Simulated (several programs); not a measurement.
SiGeHH (chair-type functionalised monolayer) from semi-empirical methods to plane-wave DFT

SiGeHH as a chair-type functionalised monolayer, relaxed with r2SCAN in the unnamed code, was computed with several methods. The sheet's in-plane cell has a = 3.934 Å, b = 3.934 Å (γ = 120.0°), and its outermost atoms lie 3.75 Å apart along the normal. Around Si lie 1 H at 1.49 Å and 3 Ge at 2.38 Å; around Ge lie 1 H at 1.53 Å and 3 Si at 2.38 Å; around H lie 1 Si at 1.49 Å; around H lie 1 Ge at 1.53 Å. (Calculated; spin-unpolarised; the phase may be known or hypothetical.)

```yaml
crystal:
  lattice:
    - [3.93426, 0.00000, 0.00000]
    - [-1.96713, 3.40717, 0.00000]
    - [0.00000, 0.00000, 31.10520]
  atoms:
    - { symbol: Si, position: [0.33333, 0.66667, 0.33265] }
    - { symbol: Ge, position: [0.66667, 0.33333, 0.30942] }
    - { symbol: H, position: [0.33333, 0.66667, 0.38057] }
    - { symbol: H, position: [0.66667, 0.33333, 0.26011] }
```
Two periodic directions, a and b.

Gaps and times are for a single point on this cell. Times are rough, from shared hosts (AMD EPYC 9R14; Arm Neoverse V1), and each method has its own mesh and cell size. PM6 (MOPAC), PM7 (MOPAC), GFN1-xTB (tblite), GFN2-xTB (tblite) treat a cluster of cells at its zone centre, which samples few k points: where these miss a band edge, the gap comes out too large for that reason alone. Gaps from k meshes are read at a limited set of points (mesh, symmetry points, PBE's band edges), so each method's own least gap may be somewhat smaller. xTB and the PM methods were fitted mostly to molecules, and can miss a solid's gap by electronvolts. Minimal bases can be far off for gaps. Times of the plane-wave rungs are withheld (a dash), since they come from other jobs, hosts and meshes; the meshes of hybrids and Hartree-Fock don't converge their gaps to the digits shown. GLLB-SC's gap includes the derivative discontinuity. d marks a direct gap, i an indirect one (no mark: not told apart), a dash a value that wasn't computed or didn't pass its checks.

```tsv
method	kind	gap (eV)	atoms computed	processor time
PM7 (MOPAC)	semi-empirical	6.31	cluster	–
PM6 (MOPAC)	semi-empirical	6.63	cluster	–
GFN1-xTB (tblite)	tight binding	1.64	cluster	–
GFN2-xTB (tblite)	tight binding	2.22	cluster	–
light PBE (260 eV, its own mesh)	light plane-wave	1.92 d	4	2.5 s
PBE/single zeta (GPAW)	small basis	2.19 d	4	–
PBE	semilocal	1.93 d	4	–
LDA	semilocal	1.81 d	4	–
GLLB-SC (GPAW)	model potential	3.01	4	–
r2SCAN	semilocal	2.26 d	4	–
PBE+SOC	semilocal	1.87 d	4	–
r2SCANh	hybrid	2.75 d	4	–
PBE0	hybrid	3.35 d	4	–
HSE06	hybrid	2.70 d	4	–
r2SCAN0	hybrid	3.51 d	4	–
HSE06+SOC	hybrid	2.64 d	4	–
```

Against HSE06 (2.70 eV) the nearest gap at the points sampled is that of r2SCANh (+0.05 eV) and the farthest that of PM6 (MOPAC) (+3.93 eV). HSE06 is only a yardstick of convenience, and nearness to it can be luck.

Only the rows marked +SOC include spin-orbit coupling.
